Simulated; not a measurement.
Ionic part of the dielectric constant of BaO at -1.3 GPa, mode by mode

Computed with an electronic-structure code, DFT LDA, scalar-relativistic, plane waves, PAW. Cutoff 420 eV, 8×8×8 k-points (Γ-centred), fixed occupations. No spin polarisation. Phonons by linear response, acoustic sum rule imposed.

The structure is cubic, space group F-43m (No. 216). Conventional cell: a = 5.842 Å, b = 5.842 Å, c = 5.842 Å, α = 90.00°, β = 90.00°, γ = 90.00°. Ba (site symmetry -43m) is surrounded by 4 O at 2.53 Å. O (site symmetry -43m) has 4 Ba at 2.53 Å as nearest neighbours.

The cell is the ideal cubic zincblende prototype; this isn't the usual structure of the compound. Spin–orbit coupling is left out, which matters for heavy elements.

The primitive cell has V = 49.86 Å³ and ε∞,yy = 3.929. Each polar mode adds Δε = (4.92064×10⁷/V)·S/ν² along y, with S its oscillator strength in e²/amu, ν in cm⁻¹ and V in Å³.

Question: From these modes, find each Δε and ε0,yy.
```tsv
ν (cm⁻¹)	S_yy (e²/amu)
274.3	0.4142
```

Answer:
```
ν (cm⁻¹)    Δε
   274.3  5.43
```

The sum is 5.433, so ε0,yy = 9.36; the run's tensor has 9.36.

Question: Where do the longitudinal modes lie for a wave vector along y?

Answer: At 423 cm⁻¹. The Lyddane–Sachs–Teller product Π(ν_LO/ν_TO)² = 2.38 matches ε0/ε∞ = 2.38.

Cost: 1 run of about 0.3 core-minutes, on Intel Xeon 6975P-C (Granite Rapids) (shared hosts).